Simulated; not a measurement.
Harmonic frequencies (cm⁻¹) at PBE0-D4/def2-TZVP from the program: 552, 644, 703, 760, 851, 904, 926, 948, 1061, 1067, 1160, 1211, 1296, 1405, 1446, 1505, 1584, 3258, 3273, 3293, 3690.

Problem. Which molecule is it?
A. `c1cn[nH]c1`
B. `Fc1ccc[se]1`
C. `O=C1C=CC(=O)O1`
D. `CC(=N)C#N`

Solution. A.

Wall-clock times of runs on species here: PBE0-D4/def2-TZVP vibrational analysis (4 runs), 79 s to 3.8 min each. They ran on 2 to 4 threads of various AMD EPYC, Arm Neoverse and Intel Xeon processors. Shared hosts; development build.
